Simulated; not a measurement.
**Structure search for La₃YO₂**

These are results of DFT PBE, scalar-relativistic, plane waves, PAW, not measurements. Settings: cutoff 420 eV, Γ-centred meshes spaced at most about 0.3 Å⁻¹, and about 0.25 Å⁻¹ or finer for metals (2π included), Gaussian smearing. No spin polarisation.

Energies over the elements count from the elements' standard structures at the same level (O₂ as a molecule), with no fitted energy shifts.

Temperature and zero-point effects are left out. The comparison covers the computed candidates alone. For metals, differences of a few meV/atom aren't resolved.

Invented guesses were relaxed alike, and ends that match in structure were merged. ΔE counts from the first row. Coordination counts O atoms around La and Y (those within 1.25 times the shortest such distance or 1.15 times the sum of covalent radii, 1.27 where that leaves under three; a plus sign parts nearer from farther groups; the shortest distance is added where it exceeds 1.18 times the sum of covalent radii; a slash parts the counts of unlike sites). The ends were matched against large subsets of the Crystallography Open Database and the Materials Project, so a missing match doesn't prove that a structure is unreported.

```tsv
#	reached from	type and space group	atoms	Å³/atom	coordination	ΔE (meV/atom)	gap on mesh (eV)	in databases
1	random cell	R-3m (No. 166)	6	27.4	La 2, Y 2	0	0.00	no match
2	random cell	P4/mmm (No. 123)	6	22.4	La 2/4, Y 4	3	0.00	no match
3	random cell	P4/mmm (No. 123)	6	22.3	La 2/4, Y 4	4	0.00	no match
4	random cell	Amm2 (No. 38)	6	25.0	La 1/1+2, Y 3	31	0.00	no match
5	Bi3Pt2Pb type (Pm)	Pm (No. 6)	6	22.9	La 3, Y 3	49	0.00	no match
6	Li3PrBi2 type (C2/m), changed on relaxing	P-3m1 (No. 164)	6	24.2	La 3/6, Y 6+6 from 5.2 Å	55	0.00	no match
```

The first two are tied within the noise. The first: Space group R-3m (No. 166), trigonal, a = 7.821 Å, c = 9.315 Å. Around La lie 2 O at 2.42 Å, 8 La at 3.84–3.91 Å and 4 Y at 3.84–3.91 Å; Y has 2 O at 2.23 Å and 12 La at 3.84–3.91 Å; O is surrounded by 1 Y at 2.23 Å and 3 La at 2.42 Å. Its energy over the elements is −1.82 eV/atom. A negative formation energy is needed for stability but isn't enough: competing phases decide. An observed structure of this formula, if there is one, may be missing.

```
La Y O
1.0
     3.91057    2.25777    3.10502
    -3.91057    2.25777    3.10502
     0.00000   -4.51554    3.10502
La Y O
3 1 2
Cartesian
  0.0000 -2.2578 1.5525
  1.9553 1.1289 1.5525
  -1.9553 1.1289 1.5525
  0.0000 0.0000 4.6575
  0.0000 0.0000 6.8894
  0.0000 0.0000 2.4257
```

The second: Space group P4/mmm (No. 123), tetragonal, a = 4.945 Å, c = 5.485 Å. Around La on a site of symmetry mmm lie 2 O at 2.74 Å, 8 La at 3.50–3.69 Å and 4 Y at 3.69 Å; La on a site of symmetry 4/mmm is surrounded by 4 O at 2.47 Å, 4 Y at 3.50 Å and 8 La at 3.69 Å; Y is surrounded by 4 O at 2.47 Å and 12 La at 3.50–3.69 Å; O is surrounded by 2 La at 2.47 Å, 2 Y at 2.47 Å and 2 La at 2.74 Å. Counting O atoms around La and Y, the first has La 2, Y 2 and the second has La 2/4, Y 4. Cells relaxed within their symmetry can be saddle points.
